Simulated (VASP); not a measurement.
# A VASP 6.6.1 single-point calculation on YN

INCAR

```
LASPH = .TRUE.
LWAVE = .FALSE.
ENCUT = 520
NBANDS = 15
LCHARG = .FALSE.
NSW = 0
SIGMA = 0.02
ISIF = 2
EDIFF = 1E-7
ISMEAR = -1
IBRION = -1
NELM = 82
LREAL = .FALSE.
GGA = RE
PREC = Accurate
```

KPOINTS

```
KPOINTS created by Atomic Simulation Environment
0
Monkhorst-Pack
10 10 10
0 0 0
```

POSCAR

```
Y  N
 1.0000000000000000
    -0.0238522044000000    2.4486764196999999    2.4486764196999999
     2.4486764196999999   -0.0238522044000000    2.4486764196999999
     2.4486764196999999    2.4486764196999999   -0.0238522044000000
 Y   N
   1   1
Cartesian
  0.0000000000000000  0.0000000000000000  0.0000000000000000
  2.4367503175000000  2.4367503175000000  2.4367503175000000
```

The recommended PBE PAW datasets give the neutral cell 16 valence electrons.

Command

```
mpirun -np 1 vasp_std
```

OSZICAR

```
N       E                     dE             d eps       ncg     rms          rms(c)
DAV:   1     0.519080999245E+02    0.51908E+02   -0.82827E+03  3308   0.106E+03
DAV:   2    -0.182306840500E+02   -0.70139E+02   -0.64519E+02  4324   0.229E+02
DAV:   3    -0.211439409792E+02   -0.29133E+01   -0.28976E+01  4238   0.395E+01
DAV:   4    -0.211917932725E+02   -0.47852E-01   -0.47837E-01  3884   0.502E+00
DAV:   5    -0.211925332663E+02   -0.73999E-03   -0.73998E-03  4149   0.537E-01    0.296E+01
DAV:   6    -0.177703142837E+02    0.34222E+01   -0.88077E+00  3636   0.243E+01    0.319E+01
DAV:   7    -0.175492490210E+02    0.22107E+00   -0.52879E-01  4232   0.640E+00    0.230E+01
DAV:   8    -0.175514240471E+02   -0.21750E-02   -0.27096E-01  4898   0.468E+00    0.980E+00
DAV:   9    -0.175272157956E+02    0.24208E-01   -0.43929E-02  4369   0.209E+00    0.193E+00
DAV:  10    -0.175279765804E+02   -0.76078E-03   -0.39417E-03  3685   0.555E-01    0.496E-01
DAV:  11    -0.175280454574E+02   -0.68877E-04   -0.26827E-04  4508   0.148E-01    0.246E-01
DAV:  12    -0.175280465607E+02   -0.11033E-05   -0.28726E-05  4105   0.449E-02    0.609E-02
DAV:  13    -0.175280473591E+02   -0.79843E-06   -0.14776E-06  3748   0.120E-02    0.122E-02
DAV:  14    -0.175280474419E+02   -0.82755E-07   -0.15562E-07  3975   0.344E-03
   1 F= -.17528047E+02 E0= -.17528047E+02  d E =-.255962E-08
```

From OUTCAR

```
k-points           NKPTS =    110   k-points in BZ     NKDIM =    110   number of bands    NBANDS=     15

   NELECT =      16.0000    total number of electrons

   dimension x,y,z NGX =    28 NGY =   28 NGZ =   28
   dimension x,y,z NGXF=    56 NGYF=   56 NGZF=   56

  energy-cutoff  :      520.00
  volume of cell :       29.79
      direct lattice vectors                 reciprocal lattice vectors
    -0.023852204  2.448676420  2.448676420    -0.201232399  0.203211857  0.203211857
     2.448676420 -0.023852204  2.448676420     0.203211857 -0.201232399  0.203211857
     2.448676420  2.448676420 -0.023852204     0.203211857  0.203211857 -0.201232399

 k-points in reciprocal lattice and weights: KPOINTS created by Atomic Simulation Env
   0.05000000  0.05000000  0.05000000       0.002
   0.15000000  0.05000000  0.05000000       0.006
   0.25000000  0.05000000  0.05000000       0.006
   0.35000000  0.05000000  0.05000000       0.006
   0.45000000  0.05000000  0.05000000       0.006
  -0.45000000  0.05000000  0.05000000       0.006
  -0.35000000  0.05000000  0.05000000       0.006
  -0.25000000  0.05000000  0.05000000       0.006
   ...

 E-fermi :   4.3064

 k-point     1 :       0.0500    0.0500    0.0500
  band No.  band energies     occupation
      1     -36.8290      2.00000
      2     -16.5168      2.00000
      3     -16.4947      2.00000
      4     -16.4947      2.00000
      5      -8.7478      2.00000
      6       3.9928      2.00000
      7       4.0120      2.00000
      8       4.0120      2.00000
      9       7.2645      0.00000
     10       7.2645      0.00000
     11       7.3728      0.00000
     12       8.3183      0.00000
     13       9.3039      0.00000
     14       9.3039      0.00000
     15      15.1139      0.00000

 k-point     2 :       0.1500    0.0500    0.0500
  band No.  band energies     occupation
      1     -36.8157      2.00000
      2     -16.6574      2.00000
      3     -16.5181      2.00000
      4     -16.4949      2.00000
      5      -8.5404      2.00000
      6       3.1748      2.00000
      7       3.5216      2.00000
      8       3.8370      2.00000
      9       7.3253      0.00000
     10       7.4391      0.00000
     11       7.8663      0.00000
     12       8.8499      0.00000
     13       9.8120      0.00000
     14      10.1404      0.00000
     15      15.9126      0.00000

 k-point     3 :       0.2500    0.0500    0.0500
  band No.  band energies     occupation
      1     -36.7876      2.00000
      2     -16.9430      2.00000
      3     -16.5468      2.00000
      4     -16.5092      2.00000
      5      -8.1109      2.00000
      6       2.0440      2.00000
      7       2.8482      2.00000
      8       3.2152      2.00000
      9       7.5478      0.00000
     10       8.0327      0.00000
     11       8.7042      0.00000
     12       9.9073      0.00000
     13      10.9999      0.00000
     14      11.4428      0.00000
     15      17.3661      0.00000

 ...

  Total        0.1283511      0.1283511      0.1283511      0.2153826      0.2153826      0.2153826
  in kB        6.9021824      6.9021824      6.9021824     11.5823700     11.5823700     11.5823700
  external PRESSURE =       6.9021824 kB  Pullay stress =       0.0000000 kB

 POSITION                                       TOTAL-FORCE (eV/Angst)
 -----------------------------------------------------------------------------------
      0.00000      0.00000      0.00000         0.000000      0.000000      0.000000
      2.43675      2.43675      2.43675        -0.000000      0.000000     -0.000000
 -----------------------------------------------------------------------------------
    total drift:                                0.000000      0.000000      0.000000

  FREE ENERGIE OF THE ION-ELECTRON SYSTEM (eV)
  ---------------------------------------------------
  free  energy   TOTEN  =       -17.5280474419 eV

  energy  without entropy=      -17.5280474393  energy(sigma->0) =      -17.52804744
```

It converged. Results: gap between bands v and c on the k mesh 0.59 eV; least direct gap on the k mesh 0.97 eV; pressure 0.7 GPa. Band v is the last that the valence electrons fill when counted band by band, and c is the next.

The shifted mesh misses Γ, so a band edge there is missed.

On sound settings PBE gives a gap of 0.18 eV on its mesh and a pressure of -1.6 GPa for the intended cell.

The run took about 53 s on one core of a shared host (Intel Xeon Platinum 8488C) and held 0.21 GiB at most.
